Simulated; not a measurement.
Input, command and steps of a relaxation.

```yaml
crystal:
  lattice:
    - [3.7421057174, 0.0, 0.0]
    - [-1.8710528587, 3.2407586149, 0.0]
    - [0.0, 0.0, 5.992853259]
  atoms:
    - { symbol: Mg, position: [0.3333333333, 0.6666666667, 0.0] }
    - { symbol: Mg, position: [0.6666666667, 0.3333333333, 0.5] }
    - { symbol: Au, position: [0.3333333333, 0.6666666667, 0.3821] }
    - { symbol: Au, position: [0.6666666667, 0.3333333333, 0.8821] }
basis:
  ecutwfc: 420
kpoints:
  mp_grid: { grid: [6, 6, 4] }
hamiltonian:
  xc: pbe
scf:
  occupations: { method: gaussian, width: 0.1 }
  lower_state_search: "off"
output:
  forces: true
  stress: true
  eigenvalues: true
relax:
  adjacent_minimum: "off"
  f_tol: 0.04
  max_steps: 70
  cell: { stress_tol: 0.4 }
```

```bash
dft run input.yaml --threads 1 --pin off --max-ram 2560MiB --backend cpu --events-out ev --progress --plain --runs-dir out
```

Method: DFT PBE, scalar-relativistic, plane waves, PAW.

Of 15 frames 10 are shown, positions in Å and forces in eV/Å; the SCF threshold varies from step to step. Steps run on the plane waves of an earlier cell, with a Pulay correction in the pressure. The basis is chosen afresh for the last frame, the zero of the energies, and at times for earlier ones too; energy and pressure step there, also at an unchanged geometry. Here that happened at step 12 (-40 meV/atom, 2.8 GPa); the frames before carry an error of that size.

```xyz
4
Lattice="3.7421 0.0000 0.0000 -1.8711 3.2408 0.0000 0.0000 0.0000 5.9929" Properties=species:S:1:pos:R:3:forces:R:3 pbc="T T T" step=1 free_energy_over_end_meV_per_atom=1070.38 pressure_GPa=42.03
Mg    0.0000    2.1605    0.0000    0.0000    0.0000   -0.0172
Mg    1.8711    1.0803    2.9964    0.0000    0.0000   -0.0172
Au    0.0000    2.1605    2.2899    0.0000    0.0000    0.0172
Au    1.8711    1.0803    5.2863    0.0000    0.0000    0.0172
4
Lattice="4.1114 0.0000 0.0000 -2.0557 3.5606 0.0000 0.0000 0.0000 6.5391" Properties=species:S:1:pos:R:3:forces:R:3 pbc="T T T" step=3 free_energy_over_end_meV_per_atom=291.72 pressure_GPa=8.06
Mg    0.0000    2.3737   -0.0035    0.0000    0.0000   -0.0187
Mg    2.0557    1.1869    3.2660    0.0000    0.0000   -0.0187
Au    0.0000    2.3737    2.5021    0.0000    0.0000    0.0181
Au    2.0557    1.1869    5.7717    0.0000    0.0000    0.0181
4
Lattice="4.2703 0.0000 0.0000 -2.1352 3.6982 0.0000 0.0000 0.0000 6.6722" Properties=species:S:1:pos:R:3:forces:R:3 pbc="T T T" step=4 free_energy_over_end_meV_per_atom=218.64 pressure_GPa=1.65
Mg    0.0000    2.4655   -0.0176    0.0000    0.0000   -0.0610
Mg    2.1352    1.2327    3.3184    0.0000    0.0000   -0.0610
Au    0.0000    2.4655    2.5671    0.0000    0.0000    0.0611
Au    2.1352    1.2327    5.9032    0.0000    0.0000    0.0611
4
Lattice="4.4809 0.0000 0.0000 -2.2404 3.8806 0.0000 0.0000 0.0000 6.1758" Properties=species:S:1:pos:R:3:forces:R:3 pbc="T T T" step=6 free_energy_over_end_meV_per_atom=174.33 pressure_GPa=-2.10
Mg    0.0000    2.5870   -0.1391    0.0000    0.0000   -0.2394
Mg    2.2404    1.2935    2.9488    0.0000    0.0000   -0.2394
Au    0.0000    2.5870    2.4989    0.0000    0.0000    0.2394
Au    2.2404    1.2935    5.5868    0.0000    0.0000    0.2394
4
Lattice="4.5198 0.0000 0.0000 -2.2599 3.9142 0.0000 0.0000 0.0000 5.8845" Properties=species:S:1:pos:R:3:forces:R:3 pbc="T T T" step=7 free_energy_over_end_meV_per_atom=132.16 pressure_GPa=-2.32
Mg    0.0000    2.6095   -0.1988    0.0000    0.0000   -0.3528
Mg    2.2599    1.3047    2.7435    0.0000    0.0000   -0.3528
Au    0.0000    2.6095    2.4473    0.0000    0.0000    0.3528
Au    2.2599    1.3047    5.3895    0.0000    0.0000    0.3528
4
Lattice="4.5572 0.0000 0.0000 -2.2786 3.9467 0.0000 0.0000 0.0000 5.3533" Properties=species:S:1:pos:R:3:forces:R:3 pbc="T T T" step=9 free_energy_over_end_meV_per_atom=61.37 pressure_GPa=-0.33
Mg    0.0000    2.6311   -0.3150    0.0000    0.0000   -0.0051
Mg    2.2786    1.3156    2.3616    0.0000    0.0000   -0.0051
Au    0.0000    2.6311    2.3605    0.0000    0.0000    0.0051
Au    2.2786    1.3156    5.0372    0.0000    0.0000    0.0051
4
Lattice="4.5175 0.0000 0.0000 -2.2587 3.9123 0.0000 0.0000 0.0000 5.4183" Properties=species:S:1:pos:R:3:forces:R:3 pbc="T T T" step=10 free_energy_over_end_meV_per_atom=58.40 pressure_GPa=0.48
Mg    0.0000    2.6082   -0.3192    0.0000    0.0000   -0.0013
Mg    2.2587    1.3041    2.3899    0.0000    0.0000   -0.0013
Au    0.0000    2.6082    2.3896    0.0000    0.0000    0.0013
Au    2.2587    1.3041    5.0987    0.0000    0.0000    0.0013
4
Lattice="4.5279 0.0000 0.0000 -2.2640 3.9213 0.0000 0.0000 0.0000 5.4286" Properties=species:S:1:pos:R:3:forces:R:3 pbc="T T T" step=12 free_energy_over_end_meV_per_atom=17.71 pressure_GPa=2.72
Mg    0.0000    2.6142   -0.3202    0.0000    0.0000    0.0013
Mg    2.2640    1.3071    2.3941    0.0000    0.0000    0.0013
Au    0.0000    2.6142    2.3945    0.0000    0.0000   -0.0013
Au    2.2640    1.3071    5.1088    0.0000    0.0000   -0.0013
4
Lattice="4.6044 0.0000 0.0000 -2.3022 3.9875 0.0000 0.0000 0.0000 5.4175" Properties=species:S:1:pos:R:3:forces:R:3 pbc="T T T" step=13 free_energy_over_end_meV_per_atom=3.68 pressure_GPa=1.13
Mg    0.0000    2.6584   -0.3194    0.0000    0.0000    0.0002
Mg    2.3022    1.3292    2.3894    0.0000    0.0000    0.0002
Au    0.0000    2.6584    2.3894    0.0000    0.0000    0.0001
Au    2.3022    1.3292    5.0982    0.0000    0.0000    0.0001
4
Lattice="4.6620 0.0000 0.0000 -2.3310 4.0374 0.0000 0.0000 0.0000 5.4058" Properties=species:S:1:pos:R:3:forces:R:3 pbc="T T T" step=15 free_energy_over_end_meV_per_atom=0.00 pressure_GPa=0.15
Mg    0.0000    2.6916   -0.3188    0.0000    0.0000    0.0013
Mg    2.3310    1.3458    2.3841    0.0000    0.0000    0.0013
Au    0.0000    2.6916    2.3844    0.0000    0.0000   -0.0013
Au    2.3310    1.3458    5.0873    0.0000    0.0000   -0.0013
```

The start puts this composition into another compound's structure type, which needn't suit it. The cell swells from 18.2 to 25.4 Å³ an atom, so the end can be far from any stable crystal. At the end the space group is P6_3/mmc (tolerance 0.05 Å).

The run took 68 s on 1 thread of Intel(R) Xeon(R) Platinum 8375C CPU @ 2.90GHz (Ice Lake), on a shared host, peak memory 0.41 GiB.

The k mesh is coarse. Spin–orbit coupling is left out, which can shift energies with elements as heavy as these.